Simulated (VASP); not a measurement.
## Mg2Si: relaxation of the atoms with PBE

The system is Mg2Si, a slab with vacuum.

```
Mg Si
1.0
     4.49676    0.00000    0.00000
    -2.24838    3.89431    0.00000
     0.00000    0.00000   31.17891
Mg Si
6 3
Direct
  0.00000 0.00000 0.35280
  0.33333 0.66667 0.41168
  0.66667 0.33333 0.47056
  0.00000 0.00000 0.52944
  0.33333 0.66667 0.58832
  0.66667 0.33333 0.64720
  0.66667 0.33333 0.38224
  0.33333 0.66667 0.50000
  0.00000 0.00000 0.61776
```

The cell was built by a generator and needn't be a form met in nature.

```json
{"Program": "VASP 6.6.1", "Task": "relaxation of the atoms", "Functional": "PBE", "Potentials or basis": "VASP PAW PBE potentials, release 64 (Mg, Si)", "Cutoff": "520 eV", "k mesh": "7 × 7 × 1", "Occupations": "gaussian, width 0.03 eV", "Spin": "no spin polarisation", "Dipole correction": "yes", "Further INCAR settings": "ALGO = Fast; EDIFF = 1e-06; IBRION = 2; EDIFFG = -0.01; NSW = 90"}
```

```yaml
Energy_gained_by_relaxing: 15.1 meV/atom
Ionic_steps: 11
Largest_force_after_relaxing: 0.004 eV/Å
Band_gap_on_the_k_mesh: 0.61 eV, indirect (least direct gap 1.32 eV)
```

Forces on the atoms (eV/Å):
```
Mg   0.000  0.000  0.001
Mg   0.000  0.000 -0.004
Mg   0.000  0.000  0.004
Mg   0.000  0.000 -0.004
Mg   0.000  0.000  0.004
Mg   0.000  0.000 -0.001
Si   0.000  0.000  0.000
Si   0.000  0.000  0.000
Si   0.000  0.000  0.000
```

Step by step:
| step | energy change (eV) | largest force (eV/Å) | pressure (GPa) |
| --- | --- | --- | --- |
| 1 | 0.0000 | 0.5680 | -0.51 |
| 2 | -0.0499 | 0.4539 | -0.49 |
| 3 | -0.1193 | 0.1687 | -0.42 |
| 4 | -0.1202 | 0.1814 | -0.41 |
| 5 | -0.1267 | 0.0915 | -0.39 |
| 6 | -0.1303 | 0.0698 | -0.35 |
| 7 | -0.1319 | 0.0439 | -0.34 |
| 8 | -0.1342 | 0.0387 | -0.29 |
| 9 | -0.1344 | 0.0502 | -0.27 |
| 10 | -0.1358 | 0.0242 | -0.24 |
| 11 | -0.1362 | 0.0043 | -0.21 |

Final structure:
```yaml
crystal:
  lattice:
    - [4.49676, 0.00000, 0.00000]
    - [-2.24838, 3.89431, 0.00000]
    - [0.00000, 0.00000, 31.17891]
  atoms:
    - { symbol: Mg, position: [0.00000, 0.00000, 0.35899] }
    - { symbol: Mg, position: [0.33333, 0.66667, 0.41239] }
    - { symbol: Mg, position: [0.66667, 0.33333, 0.47000] }
    - { symbol: Mg, position: [0.00000, 0.00000, 0.53000] }
    - { symbol: Mg, position: [0.33333, 0.66667, 0.58761] }
    - { symbol: Mg, position: [0.66667, 0.33333, 0.64101] }
    - { symbol: Si, position: [0.66667, 0.33333, 0.38023] }
    - { symbol: Si, position: [0.33333, 0.66667, 0.50000] }
    - { symbol: Si, position: [0.00000, 0.00000, 0.61977] }
```

Levels at points of the mesh, in eV from the valence-band top:
```csv
k point,band 10,band 11,band 12,band 13,band 14,band 15
"(0.00, 0.00, 0.00)",-0.27,0.00,0.00,1.32,1.60,1.99
```

Wall time 17 min on 2 MPI ranks on Intel(R) Xeon(R) Platinum 8375C CPU @ 2.90GHz (Ice Lake) (shared host), peak memory 0.73 GiB a rank.

A hybrid or GW would open this gap; PBE tends to underestimate it.
